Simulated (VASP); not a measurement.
# LiH: electron-phonon matrix elements along a path, 4 variants

LiH, Fm-3m (no. 225), 2 atoms in the cell. LDA, electron-phonon matrix elements; PAW potentials Li_sv, H (LDA set).

| Variation | Matrix elements (ELPH_DECOMPOSE) | Coupling from Gamma to X, over all modes and the final bands (meV) | Coupling from Gamma to L, over all modes and the final bands (meV) | Coupling from Gamma to K, over all modes and the final bands (meV) | Coupling from Gamma to W, over all modes and the final bands (meV) | Final bands summed | Time (s) |
|---|---|---|---|---|---|---|---|
| highest valence state at Gamma | VDPR | 3 | 196 | 115 | 55 | 2 | 514 |
| lowest conduction state at Gamma | VDPR | 1752 | 1208 | 1641 | 1626 | 4 | 515 |
| highest valence state at Gamma, pseudo matrix elements | VDQ | 3 | 166 | 110 | 59 | 2 | 515 |
| lowest conduction state at Gamma, pseudo matrix elements | VDQ | 1740 | 1195 | 1650 | 1686 | 4 | 515 |

Limits: Values that sum over different numbers of final bands can't be compared.

## Input of the first row

INCAR.step1:
```
  ALGO = Normal
  EDIFF = 1E-8
  EDIFFG = -0.001
  EFERMI = MIDGAP
  ENCUT = 650
  GGA = CA
  IBRION = 2
  ISIF = 3
  ISMEAR = 0
  LASPH = True
  LCHARG = False
  LREAL = False
  LWAVE = False
  NELM = 100
  NSW = 60
  PREC = Accurate
  SIGMA = 0.01
```

INCAR.step2, as INCAR.step1 but for:
```
- EDIFFG = -0.001
- IBRION = 2
- ISIF = 3
- NSW = 60
+ LEPSILON = True
```

INCAR.step3:
```
  ALGO = Normal
  EDIFF = 1E-6
  EFERMI = MIDGAP
  ELPH_POT_GENERATE = True
  ELPH_POT_LATTICE = 0.0000000000 1.9509095639 1.9509095639 1.9509095639 0.0000000000 1.9509095639 1.9509095639 1.9509095639 0.0000000000
  ENCUT = 650
  GGA = CA
  IBRION = 6
  ISMEAR = 0
  KPAR = 2
  LASPH = True
  LCHARG = False
  LREAL = False
  LWAVE = False
  NELM = 100
  NFREE = 2
  NSW = 1
  PHON_BORN_CHARGES = 1.02519 0.00000 0.00000 0.00000 1.02519 0.00000 0.00000 0.00000 1.02519 -1.02519 0.00000 0.00000 0.00000 -1.02519 0.00000 0.00000 0.00000 -1.02519
  PHON_DIELECTRIC = 5.01888 0.00000 0.00000 0.00000 5.01888 0.00000 0.00000 0.00000 5.01888
  POTIM = 0.015
  PREC = Accurate
  SIGMA = 0.01
```

INCAR.step4:
```
  ALGO = Normal
  EDIFF = 1E-8
  EFERMI = MIDGAP
  ELPH_DECOMPOSE = VDPR
  ELPH_DRIVER = MELS
  ELPH_IGNORE_IMAG_PHONONS = True
  ELPH_NBANDS = 2
  ELPH_RUN = True
  ELPH_SELFEN_BAND_START = 1
  ELPH_SELFEN_BAND_STOP = 2
  ELPH_SELFEN_IKPT = 1
  ENCUT = 650
  GGA = CA
  ISMEAR = 0
  LASPH = True
  LCHARG = False
  LREAL = False
  LWAVE = False
  NELM = 100
  PREC = Accurate
  SIGMA = 0.01
```

KPOINTS.step1:
```
k-points
0
Gamma
  13 13 13
```

KPOINTS.step2:
```
k-points
0
Gamma
  14 14 14
```

KPOINTS.step3:
```
Automatic mesh
0
Gamma
  2 2 2
  0 0 0
```

KPOINTS.step4:
```
k-points
0
Gamma
  8 8 8
```

KPOINTS_ELPH:
```
path GXWKGLUWLK,UX
11
line-mode
reciprocal
 0.0000000000  0.0000000000  0.0000000000  G
 0.5000000000  0.0000000000  0.5000000000  X

 0.5000000000  0.0000000000  0.5000000000  X
 0.5000000000  0.2500000000  0.7500000000  W

 0.5000000000  0.2500000000  0.7500000000  W
 0.3750000000  0.3750000000  0.7500000000  K

 0.3750000000  0.3750000000  0.7500000000  K
[... 10 lines left out ...]

 0.5000000000  0.2500000000  0.7500000000  W
 0.5000000000  0.5000000000  0.5000000000  L

 0.5000000000  0.5000000000  0.5000000000  L
 0.3750000000  0.3750000000  0.7500000000  K

 0.6250000000  0.2500000000  0.6250000000  U
 0.5000000000  0.0000000000  0.5000000000  X
```

POSCAR.step1:
```
LiH
1.0
    0.0000000000      2.0367500000      2.0367500000
    2.0367500000      0.0000000000      2.0367500000
    2.0367500000      2.0367500000      0.0000000000
Li H
1 1
Direct
    0.0000000000      0.0000000000      0.0000000000
    0.5000000000      0.5000000000      0.5000000000
```

POSCAR.step2:
```
Li H
 1.0000000000000000
    -0.0000000000000000    1.9509095638920144    1.9509095638920144
     1.9509095638920144   -0.0000000000000000    1.9509095638920144
     1.9509095638920144    1.9509095638920144   -0.0000000000000000
 Li  H
   1   1
Direct
  0.0000000000000000  0.0000000000000000 -0.0000000000000000
  0.5000000000000000  0.5000000000000000  0.4999999999999999
```

POSCAR.step3:
```
Li H
 1.0000000000000000
     0.0000000000000000    5.8527286916760435    5.8527286916760435
     5.8527286916760435    0.0000000000000000    5.8527286916760435
     5.8527286916760435    5.8527286916760435    0.0000000000000000
 Li  H
  27  27
Direct
  0.0000000000000000  0.0000000000000000 -0.0000000000000000
  0.0000000000000000  0.0000000000000000  0.3333333333333333
  0.0000000000000000  0.0000000000000000  0.6666666666666666
  0.0000000000000000  0.3333333333333333 -0.0000000000000000
 -0.0000000000000000  0.3333333333333334  0.3333333333333334
  0.0000000000000000  0.3333333333333334  0.6666666666666666
  0.0000000000000000  0.6666666666666666 -0.0000000000000000
  0.0000000000000000  0.6666666666666667  0.3333333333333333
 -0.0000000000000001  0.6666666666666667  0.6666666666666667
  0.3333333333333333  0.0000000000000000 -0.0000000000000000
  0.3333333333333334 -0.0000000000000000  0.3333333333333334
  0.3333333333333334  0.0000000000000000  0.6666666666666666
  0.3333333333333333  0.3333333333333333 -0.0000000000000000
  0.3333333333333333  0.3333333333333333  0.3333333333333333
  0.3333333333333333  0.3333333333333333  0.6666666666666667
  0.3333333333333333  0.6666666666666666 -0.0000000000000000
  0.3333333333333333  0.6666666666666667  0.3333333333333333
  0.3333333333333333  0.6666666666666667  0.6666666666666667
  0.6666666666666666  0.0000000000000000 -0.0000000000000000
  0.6666666666666667  0.0000000000000000  0.3333333333333333
  0.6666666666666667 -0.0000000000000001  0.6666666666666667
  0.6666666666666666  0.3333333333333333 -0.0000000000000000
  0.6666666666666667  0.3333333333333333  0.3333333333333333
  0.6666666666666667  0.3333333333333333  0.6666666666666667
  0.6666666666666666  0.6666666666666666 -0.0000000000000000
  0.6666666666666666  0.6666666666666666  0.3333333333333334
  0.6666666666666666  0.6666666666666666  0.6666666666666666
  0.1666666666666667  0.1666666666666667  0.1666666666666667
  0.1666666666666667  0.1666666666666667  0.5000000000000000
  0.1666666666666666  0.1666666666666666  0.8333333333333335
  0.1666666666666667  0.5000000000000000  0.1666666666666667
  0.1666666666666667  0.4999999999999999  0.5000000000000000
  0.1666666666666664  0.4999999999999997  0.8333333333333336
  0.1666666666666666  0.8333333333333335  0.1666666666666667
  0.1666666666666667  0.8333333333333335  0.5000000000000000
  0.1666666666666666  0.8333333333333331  0.8333333333333335
  0.4999999999999999  0.1666666666666666  0.1666666666666667
  0.4999999999999999  0.1666666666666667  0.5000000000000000
  0.4999999999999997  0.1666666666666664  0.8333333333333336
  0.4999999999999999  0.4999999999999999  0.1666666666666667
  0.4999999999999999  0.4999999999999999  0.4999999999999999
  0.4999999999999999  0.4999999999999999  0.8333333333333335
  0.4999999999999999  0.8333333333333335  0.1666666666666667
  0.4999999999999999  0.8333333333333336  0.5000000000000001
  0.4999999999999999  0.8333333333333331  0.8333333333333334
  0.8333333333333335  0.1666666666666667  0.1666666666666667
  0.8333333333333336  0.1666666666666667  0.4999999999999999
  0.8333333333333331  0.1666666666666666  0.8333333333333335
  0.8333333333333336  0.5000000000000000  0.1666666666666666
  0.8333333333333336  0.5000000000000000  0.5000000000000000
  0.8333333333333331  0.4999999999999999  0.8333333333333334
  0.8333333333333335  0.8333333333333335  0.1666666666666667
  0.8333333333333335  0.8333333333333335  0.5000000000000000
  0.8333333333333331  0.8333333333333331  0.8333333333333335
```

Commands (each step's output is kept before the next begins):
```
cat potpaw_LDA.64/Li_sv/POTCAR potpaw_LDA.64/H/POTCAR > POTCAR
cp INCAR.step1 INCAR
cp KPOINTS.step1 KPOINTS
cp POSCAR.step1 POSCAR
mpirun -np 4 vasp_std > vasp.out
cp CONTCAR POSCAR
cp INCAR.step2 INCAR
cp KPOINTS.step2 KPOINTS
cp POSCAR.step2 POSCAR
mpirun -np 4 vasp_std > vasp.out
cp INCAR.step3 INCAR
cp KPOINTS.step3 KPOINTS
cp POSCAR.step3 POSCAR
mpirun -np 4 vasp_std > vasp.out
cp CONTCAR_ELPH POSCAR
cp INCAR.step4 INCAR
cp KPOINTS.step4 KPOINTS
mpirun -np 4 vasp_std > vasp.out
```

Changes of the last row against the first:
```
(step 4)
- ELPH_DECOMPOSE = VDPR
- ELPH_SELFEN_BAND_STOP = 2
- ELPH_NBANDS = 2
+ ELPH_DECOMPOSE = VDQ
+ ELPH_SELFEN_BAND_STOP = 6
+ ELPH_NBANDS = 6
```

VASP 6.6.1 took 514 s on 4 cores (Intel Xeon 6975P-C (Granite Rapids)), a shared host.
